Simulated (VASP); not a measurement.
The system is Ti2Sn.

```
CELL_PARAMETERS angstrom
0.00000 3.26363 3.26363
3.26363 0.00000 3.26363
3.26363 3.26363 0.00000
ATOMIC_POSITIONS crystal
Ti 0.75000 0.75000 0.75000
Ti 0.50000 0.50000 0.50000
Sn 0.00000 0.00000 0.00000
```

The cell was built by a generator and needn't be a form met in nature.

* Program: VASP 6.6.1
* Task: relaxation of cell and atoms
* Functional: PBE
* Potentials or basis: VASP PAW PBE potentials, release 64 (Ti_sv, Sn_d)
* Cutoff: 520 eV
* k mesh: 6 × 6 × 6
* Occupations: gaussian, width 0.15 eV
* Spin: no spin polarisation

At the start: pressure -1.7 GPa; volume 23.17 Å³/atom.

Question: How do energy, volume and symmetry change on relaxing?

Answer: Over 3 steps the energy falls by 2.0 meV/atom and the volume is 22.74 Å³/atom (-1.9 %); space group F-43m (No. 216, to 0.05 Å).

Step by step:
```tsv
step	energy change (eV)	largest force (eV/Å)	pressure (GPa)	volume (Å³)
1	0.0000	0.0000	-1.70	69.52
2	-0.0019	0.0000	1.33	67.08
3	-0.0060	0.0000	-0.18	68.23
```

Final structure:
```xyz
3
Lattice="0.0000 3.2433 3.2433 3.2433 0.0000 3.2433 3.2433 3.2433 0.0000" Properties=species:S:1:pos:R:3 pbc="T T T"
Ti    4.8649    4.8649    4.8649
Ti    3.2433    3.2433    3.2433
Sn    0.0000    0.0000    0.0000
```

Time and hardware: the PBE cell relaxation behind this (3 atoms in its input) took 33 s on 2 MPI ranks of Intel Xeon Platinum 8488C (Sapphire Rapids). Launch command: `mpirun -np 2 vasp_std > vasp.out`. The host was shared with other jobs, which can slow a run.
